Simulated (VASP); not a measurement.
# InGaP2 (P-4m2) in VASP: settings compared

The runs below take InGaP2 through single point, with PBE, HSE06.

Everything below comes from runs of VASP 6.6.1. Logs are shortened: lines on timing, memory, paths and dates and some standing lists are left out, and cuts for length are marked.

## (1) Starting point

It takes space group P-4m2 (No. 115, tetragonal). Conventional cell: a = 4.004 Å, b = 4.004 Å, c = 5.713 Å, α = 90.00°, β = 90.00°, γ = 90.00°. Ga (site symmetry -4m2) is surrounded by 4 P at 2.39 Å. Around P (site symmetry 2mm) lie 2 Ga at 2.39 Å and 2 In at 2.53 Å. Around In (site symmetry -4m2) lie 4 P at 2.53 Å.

The cell was built by a generator and needn't be a form met in nature.

## (2) Single point, PBE

Contents of INCAR:

```
SYSTEM = InGaP2
PREC     = Accurate       ! precision mode
ENCUT    = 520            ! plane-wave cutoff, eV
EDIFF    = 1E-7           ! SCF threshold, eV
ISMEAR   = 0              ! smearing method
SIGMA    = 0.01           ! smearing width, eV
LREAL    = .False.        ! projectors in reciprocal space
LASPH    = .True.         ! aspherical terms in the spheres
NELM     = 100            ! most SCF steps
ALGO     = Normal         ! electronic algorithm
ISIF     = 2              ! what is computed and relaxed
LWAVE    = .False.        ! write WAVECAR
LCHARG   = .False.        ! write CHGCAR
GGA      = PE             ! functional
NBANDS   = 26             ! bands
```

Contents of KPOINTS:

```
regular mesh
0
Gamma
  4 4 4
  0 0 0
```

Contents of POSCAR:

```
InGaP2
1.0
    4.0043302189      0.0000000000      0.0000000000
    0.0000000000      4.0043302189      0.0000000000
    0.0000000000      0.0000000000      5.7125965203
Ga P In
1 2 1
Direct
    0.0000000000      0.0000000000      0.0000000000
    0.0000000000      0.5000000000      0.2286480184
    0.5000000000      0.0000000000      0.7713519816
    0.5000000000      0.5000000000      0.5000000000
```

Potentials or basis: VASP PAW PBE potentials, release 64 (Ga_d, P, In_d).

Started as:

```console
$ cat potpaw_PBE.64/Ga_d/POTCAR potpaw_PBE.64/P/POTCAR potpaw_PBE.64/In_d/POTCAR > POTCAR
$ mpirun -np 1 vasp_std > vasp.out
```

OUTCAR:

```text
SYSTEM = InGaP2
   PREC = Accurate
   ENCUT = 520
   EDIFF = 1E-7
   ISMEAR = 0
   LREAL = .False.
   LASPH = .True.
   NELM = 100
   ISIF = 2
   GGA = PE

 ion  position               nearest neighbor table
   1  0.000  0.000  0.000-   2 2.39   3 2.39   2 2.39   3 2.39
   2  0.000  0.500  0.229-   1 2.39   1 2.39   4 2.53   4 2.53
   3  0.500  0.000  0.771-   1 2.39   1 2.39   4 2.53   4 2.53
   4  0.500  0.500  0.500-   2 2.53   3 2.53   3 2.53   2 2.53

  LATTYP: Found a simple tetragonal cell.
 ALAT       =     4.0043302189
 C/A-ratio  =     1.4266047524

  Lattice vectors:

 A1 = (   4.0043302189,   0.0000000000,   0.0000000000)
 A2 = (   0.0000000000,   4.0043302189,   0.0000000000)
 A3 = (   0.0000000000,   0.0000000000,   5.7125965203)

Analysis of symmetry for initial positions (statically):
=====================================================================
 Subroutine PRICEL returns:
 Original cell was already a primitive cell.

 Routine SETGRP: Setting up the symmetry group for a
 simple tetragonal supercell.

 Subroutine GETGRP returns: Found  8 space group operations
 (whereof  8 operations were pure point group operations)
 out of a pool of 16 trial point group operations.

The static configuration has the point symmetry D_2d.

Analysis of symmetry for dynamics (positions and initial velocities):
=====================================================================
 Subroutine PRICEL returns:
 Original cell was already a primitive cell.

 Routine SETGRP: Setting up the symmetry group for a
 simple tetragonal supercell.

 Subroutine GETGRP returns: Found  8 space group operations
 (whereof  8 operations were pure point group operations)
 out of a pool of 16 trial point group operations.

The dynamic configuration has the point symmetry D_2d.

 Subroutine INISYM returns: Found  8 space group operations
 (whereof  8 operations are pure point group operations),
 and found     1 'primitive' translations

----------------------------------------------------------------------------------------

                                     Primitive cell

  volume of cell :      91.5995

  direct lattice vectors                    reciprocal lattice vectors
     4.004330219  0.000000000  0.000000000     0.249729654  0.000000000  0.000000000
     0.000000000  4.004330219  0.000000000     0.000000000  0.249729654  0.000000000
     0.000000000  0.000000000  5.712596520     0.000000000  0.000000000  0.175051747

  length of vectors
     4.004330219  4.004330219  5.712596520     0.249729654  0.249729654  0.175051747

  position of ions in fractional coordinates (direct lattice)
     0.000000000  0.000000000  0.000000000
     0.000000000  0.500000000  0.228648018
     0.500000000  0.000000000  0.771351982
     0.500000000  0.500000000  0.500000000

  ion indices of the primitive-cell ions
   primitive index   ion index
                 1           1
                 2           2
                 3           3
                 4           4

----------------------------------------------------------------------------------------

 KPOINTS: regular mesh

Automatic generation of k-mesh.
 Grid dimensions read from file:
 generate k-points for:    4    4    4

 Generating k-lattice:

  Cartesian coordinates                     Fractional coordinates (reciprocal lattice)
     0.062432413  0.000000000  0.000000000     0.250000000  0.000000000  0.000000000
     0.000000000  0.062432413  0.000000000     0.000000000  0.250000000  0.000000000
     0.000000000  0.000000000  0.043762937     0.000000000  0.000000000  0.250000000

  Length of vectors
     0.062432413  0.062432413  0.043762937

  Shift w.r.t. Gamma in fractional coordinates (k-lattice)
     0.000000000  0.000000000  0.000000000

 Subroutine IBZKPT returns following result:
 ===========================================

 Found     18 irreducible k-points:

 Following reciprocal coordinates:
            Coordinates               Weight
  0.000000  0.000000  0.000000      1.000000
  0.250000  0.000000  0.000000      4.000000
  0.500000  0.000000  0.000000      2.000000
  0.250000  0.250000  0.000000      4.000000
  0.500000  0.250000  0.000000      4.000000
  0.500000  0.500000  0.000000      1.000000
[... 10 lines left out ...]
  0.500000  0.250000  0.500000      4.000000
  0.500000  0.500000  0.500000      1.000000
   k-points           NKPTS =     18   k-points in BZ     NKDIM =     18   number of bands    NBANDS=     26
   number of dos      NEDOS =    301   number of ions     NIONS =      4
   total plane-waves  NPLWV =  37800
   dimension x,y,z NGX =    30 NGY =   30 NGZ =   42
   dimension x,y,z NGXF=    60 NGYF=   60 NGZF=   84
   ions per type =               1   2   1
   NGX,Y,Z   is equivalent  to a cutoff of  12.45, 12.45, 12.22 a.u.
   NGXF,Y,Z  is equivalent  to a cutoff of  24.91, 24.91, 24.45 a.u.
 SYSTEM =  InGaP2
   PREC   = accura    normal or accurate (medium, high low for compatibility)
   ISTART =      0    job   : 0-new  1-cont  2-samecut
   ICHARG =      2    charge: 1-file 2-atom 10-const
   ISPIN  =      1    spin polarized calculation?
   LNONCOLLINEAR =      F non collinear calculations
   LSORBIT =      F    spin-orbit coupling
   LASPH  =      T    aspherical Exc in radial PAW
   ENCUT  =  520.0 eV  38.22 Ry    6.18 a.u.   7.45  7.45 10.62*2*pi/ulx,y,z
   NELM   =    100;   NELMIN=  2; NELMDL= -5     # of ELM steps
   EDIFF  = 0.1E-06   stopping-criterion for ELM
   LREAL  =      F    real-space projection
   EDIFFG = 0.1E-05   stopping-criterion for IOM
   NSW    =      0    number of steps for IOM
   IBRION =     -1    ionic relax: 0-MD 1-quasi-New 2-CG
   NFREE  =      0    steps in history (QN), initial steepest desc. (CG)
   ISIF   =      2    stress and relaxation
   ISYM   =      2    0-nonsym 1-usesym 2-fastsym
   POTIM  = 0.5000    time-step for ionic-motion
   TEBEG  =    0.0;   TEEND  =   0.0 temperature during run
   PSTRESS=    0.0 pullay stress
   NELECT =      36.0000    total number of electrons
   NUPDOWN=      -1.0000    fix difference up-down
   EMIN   =  10.00;   EMAX   =-10.00  energy-range for DOS
   EFERMI =   0.00;   METHOD = LEGACY
   ISMEAR =     0;   SIGMA  =   0.01  broadening in eV -4-tet -1-fermi 0-gaus
   EFERMI_NEDOS =   21; number of points for ismear=-14 and -15
   IALGO  =     38    algorithm
   IMIX   =      4    mixing-type and parameters
     AMIX     =   0.40;   BMIX     =  1.00
     AMIX_MAG =   1.60;   BMIX_MAG =  1.00
  volume/ion in A,a.u.               =      22.90       154.54
  Fermi-wavevector in a.u.,A,eV,Ry     =   1.199162  2.266088 19.565038  1.437990
  Thomas-Fermi vector in A             =   2.335032
   LORBIT       =      0    0 simple, 1 ext, 2 COOP (PROOUT), +10 PAW based schemes
   GGA     = PE    functional components
   LHFCALC =     F    Hartree Fock is set to
   AEXX    =    0.0000 exact exchange contribution
   IVDW    =     0    specifies the selected vdW correction
   LEPSILON=     F    determine dielectric tensor
   LRPA    =     F    only Hartree local field effects (RPA)
 non-spin polarized calculation
 Gauss-broadening in eV      SIGMA  =   0.01
  energy-cutoff  :      520.00
  volume of cell :       91.60
 maximum number of plane-waves:      2494
 NGX is ok and might be reduce to    30
   NGX = 15   NGY = 15   NGZ = 21

 number of electron      36.0000000 magnetization

 Free energy of the ion-electron system (eV)
  ---------------------------------------------------
  ext. energy  EPLUGINS =         0.00000000
  ---------------------------------------------------
  free energy    TOTEN  =       -17.33463053 eV

  energy without entropy =      -17.33463053  energy(sigma->0) =      -17.33463053

 E-fermi :   5.0487     XC(G=0):  -9.4948

 val. band max:        4.9381978533   @ k =   0.0000   0.0000   0.0000
 cond. band min:       5.8517289500   @ k =   0.0000   0.0000   0.0000
 fundamental gap:      0.9135310967
 Fermi energy:         5.0487166802

 k-point     1 :       0.0000    0.0000    0.0000
  band No.  band energies     occupation
      1      -9.7709      2.00000
      2      -9.6978      2.00000
      3      -9.6978      2.00000
      4      -9.6595      2.00000
      5      -9.6084      2.00000
      6      -9.3864      2.00000
[... 18 lines left out ...]
     25      13.3669      0.00000
     26      14.1353      0.00000

 k-point     2 :       0.2500    0.0000    0.0000
  band No.  band energies     occupation
      1      -9.7591      2.00000
      2      -9.7150      2.00000
      3      -9.6956      2.00000
      4      -9.6519      2.00000
      5      -9.6131      2.00000
      6      -9.3596      2.00000
[... 18 lines left out ...]
     25      12.5523      0.00000
     26      12.8781      0.00000

 k-point     3 :       0.5000    0.0000    0.0000
  band No.  band energies     occupation
      1      -9.7517      2.00000
      2      -9.7284      2.00000
      3      -9.6935      2.00000
      4      -9.6437      2.00000
      5      -9.6179      2.00000
      6      -9.3517      2.00000
[... 18 lines left out ...]
     25      10.9459      0.00000
     26      11.2681      0.00000

 k-point     4 :       0.2500    0.2500    0.0000
  band No.  band energies     occupation
      1      -9.7548      2.00000
      2      -9.7323      2.00000
      3      -9.6874      2.00000
      4      -9.6479      2.00000
      5      -9.6192      2.00000
      6      -9.3367      2.00000
[... 18 lines left out ...]
     25      11.3752      0.00000
     26      11.6500      0.00000
[... 322 lines left out ...]
      1      -9.7528      2.00000
      2      -9.7281      2.00000
      3      -9.6881      2.00000
      4      -9.6471      2.00000
      5      -9.6197      2.00000
      6      -9.3529      2.00000
[... 18 lines left out ...]
     25      10.6475      0.00000
     26      11.2874      0.00000

 k-point    17 :       0.5000    0.2500    0.5000
  band No.  band energies     occupation
      1      -9.7550      2.00000
      2      -9.7405      2.00000
      3      -9.6788      2.00000
      4      -9.6412      2.00000
      5      -9.6253      2.00000
      6      -9.3487      2.00000
[... 18 lines left out ...]
     25      12.0593      0.00000
     26      12.8711      0.00000

 k-point    18 :       0.5000    0.5000    0.5000
  band No.  band energies     occupation
      1      -9.7553      2.00000
      2      -9.7553      2.00000
      3      -9.6598      2.00000
      4      -9.6375      2.00000
      5      -9.6306      2.00000
      6      -9.3367      2.00000
[... 18 lines left out ...]
     25      10.9682      0.00000
     26      11.0621      0.00000

------------------------ aborting loop because EDIFF is reached ----------------------------------------

  FORCE on cell =-STRESS in cart. coord.  units (eV):
  Direction    XX          YY          ZZ          XY          YZ          ZX
  --------------------------------------------------------------------------------------
  -------------------------------------------------------------------------------------
  Total        1.2865588      1.2865588      0.8964102      0.0000000      0.0000000      0.0000000
  in kB       22.5033356     22.5033356     15.6792058      0.0000000      0.0000000      0.0000000
  external PRESSURE =      20.2286256 kB  Pullay stress =       0.0000000 kB

 VOLUME and BASIS-vectors are now :
 -----------------------------------------------------------------------------
  energy-cutoff  :      520.00
  volume of cell :       91.60
      direct lattice vectors                 reciprocal lattice vectors
     4.004330219  0.000000000  0.000000000     0.249729654  0.000000000  0.000000000
     0.000000000  4.004330219  0.000000000     0.000000000  0.249729654  0.000000000
     0.000000000  0.000000000  5.712596520     0.000000000  0.000000000  0.175051747

 POSITION                                       TOTAL-FORCE (eV/Angst)
 -----------------------------------------------------------------------------------
      0.00000      0.00000      0.00000        -0.000000     -0.000000      0.000000
      0.00000      2.00217      1.30617        -0.000000     -0.000000     -0.004507
      2.00217      0.00000      4.40642         0.000000     -0.000000      0.004507
      2.00217      2.00217      2.85630        -0.000000      0.000000      0.000000
 -----------------------------------------------------------------------------------
    total drift:                                0.000000      0.000000      0.000000

  FREE ENERGIE OF THE ION-ELECTRON SYSTEM (eV)
  ---------------------------------------------------
  free  energy   TOTEN  =       -17.3346305276 eV

  energy  without entropy=      -17.3346305276  energy(sigma->0) =      -17.33463053
```

Run time: 32 s. Hardware: 1 thread of Intel Xeon Platinum 8559C (Emerald Rapids), shared host; peak memory 0.21 GiB.

Results:

| Property | Result |
| --- | --- |
| Free energy | -17.3346 eV |
| Pressure | 2.0 GPa |
| Largest force | 0.005 eV/Å |
| Band gap on the k mesh | 0.91 eV, direct |

Forces in eV/Å, atoms in the order of the input:
```
Ga   0.000  0.000  0.000
P    0.000  0.000 -0.005
P    0.000  0.000  0.005
In   0.000  0.000  0.000
```

Caveat: spin-orbit coupling is left out, which moves the levels of the heavy elements.

## (3) Single point, HSE06

POSCAR is that of step 2.

Contents of INCAR.step1:

```
ALGO = Normal
EDIFF = 1E-5
ENCUT = 520
GGA = PE
ISIF = 2
ISMEAR = 0
LASPH = T
LREAL = F
LWAVE = T
NBANDS = 26
NELM = 100
PREC = Accurate
SIGMA = 0.01
```

Contents of INCAR.step2:

```
ALGO = Normal
EDIFF = 1E-6
ENCUT = 520
GGA = PE
HFSCREEN = 0.2079
ISIF = 2
ISMEAR = 0
ISTART = 1
LASPH = T
LCHARG = T
LELF = T
LHFCALC = T
LREAL = F
LVHAR = T
LWAVE = F
NBANDS = 26
NELM = 100
PREC = Accurate
PRECFOCK = Normal
SIGMA = 0.01
```

Contents of KPOINTS:

```
k-points
0
Gamma
  4 4 2
```

Potentials or basis: VASP PAW PBE potentials, release 64 (Ga_d, P, In_d).

Started as:

```console
$ cat potpaw_PBE.64/Ga_d/POTCAR potpaw_PBE.64/P/POTCAR potpaw_PBE.64/In_d/POTCAR > POTCAR
$ cp INCAR.step1 INCAR
$ mpirun -np 1 vasp_std > vasp.out
$ cp INCAR.step2 INCAR
$ mpirun -np 1 vasp_std > vasp.out
```

OUTCAR:

```text
EDIFF = 1E-6
   ENCUT = 520
   GGA = PE
   HFSCREEN = 0.2079
   ISIF = 2
   ISMEAR = 0
   ISTART = 1
   LASPH = T
   LHFCALC = T
   LREAL = F
   NELM = 100
   PREC = Accurate
   PRECFOCK = Normal

 ion  position               nearest neighbor table
   1  0.000  0.000  0.000-   2 2.39   3 2.39   2 2.39   3 2.39
   2  0.000  0.500  0.229-   1 2.39   1 2.39   4 2.53   4 2.53
   3  0.500  0.000  0.771-   1 2.39   1 2.39   4 2.53   4 2.53
[... 545 lines left out ...]
  Direction    XX          YY          ZZ          XY          YZ          ZX
  --------------------------------------------------------------------------------------
  -------------------------------------------------------------------------------------
  Total        0.1676505      0.1676505     -0.2827996      0.0000000      0.0000000      0.0000000
  in kB        2.9323934      2.9323934     -4.9464780      0.0000000      0.0000000      0.0000000
  external PRESSURE =       0.3061029 kB  Pullay stress =       0.0000000 kB

 VOLUME and BASIS-vectors are now :
 -----------------------------------------------------------------------------
  energy-cutoff  :      520.00
  volume of cell :       91.60
      direct lattice vectors                 reciprocal lattice vectors
     4.004330219  0.000000000  0.000000000     0.249729654  0.000000000  0.000000000
     0.000000000  4.004330219  0.000000000     0.000000000  0.249729654  0.000000000
     0.000000000  0.000000000  5.712596520     0.000000000  0.000000000  0.175051747

 POSITION                                       TOTAL-FORCE (eV/Angst)
 -----------------------------------------------------------------------------------
      0.00000      0.00000      0.00000        -0.000000      0.000000      0.000000
      0.00000      2.00217      1.30617         0.000000      0.000000      0.043763
      2.00217      0.00000      4.40642        -0.000000      0.000000     -0.043763
      2.00217      2.00217      2.85630         0.000000      0.000000      0.000000
 -----------------------------------------------------------------------------------
    total drift:                                0.000015      0.000006     -0.000012

  FREE ENERGIE OF THE ION-ELECTRON SYSTEM (eV)
  ---------------------------------------------------
  free  energy   TOTEN  =       -20.6036389943 eV

  energy  without entropy=      -20.6036389943  energy(sigma->0) =      -20.60363899
```

OUTCAR.step1:

```text
EDIFF = 1E-5
   ENCUT = 520
   GGA = PE
   ISIF = 2
[... 565 lines left out ...]
      0.00000      0.00000      0.00000         0.000000     -0.000000      0.000000
      0.00000      2.00217      1.30617         0.000000     -0.000000     -0.015495
      2.00217      0.00000      4.40642         0.000000     -0.000000      0.015495
      2.00217      2.00217      2.85630        -0.000000      0.000000      0.000000
 -----------------------------------------------------------------------------------
    total drift:                                0.000000      0.000000      0.000000

  FREE ENERGIE OF THE ION-ELECTRON SYSTEM (eV)
  ---------------------------------------------------
  free  energy   TOTEN  =       -17.3246844913 eV

  energy  without entropy=      -17.3246844913  energy(sigma->0) =      -17.32468449
```

Run time: 22 min. Hardware: 1 thread of Intel Xeon Platinum 8559C (Emerald Rapids), shared host; peak memory 0.34 GiB.

Results:

```
Free energy            : -20.6036 eV
Pressure               : 0.0 GPa
Largest force          : 0.044 eV/Å
Band gap on the k mesh : 1.78 eV, direct
```

Forces on the atoms (eV/Å):
```
Ga   0.000  0.000  0.000
P    0.000  0.000  0.044
P    0.000  0.000 -0.044
In   0.000  0.000  0.000
```

Stress tensor (GPa, compression positive):
```
 0.29  0.00  0.00
 0.00  0.29  0.00
 0.00  0.00 -0.49
```

Caveat: the k mesh is coarse (spacing up to 0.55 Å⁻¹), so the values aren't converged, least of all with exact exchange; the PAW data sets were made with another functional, which shifts forces and pressure a little; spin-orbit coupling is left out, which moves the levels of the heavy elements. A k mesh can miss the band edges.
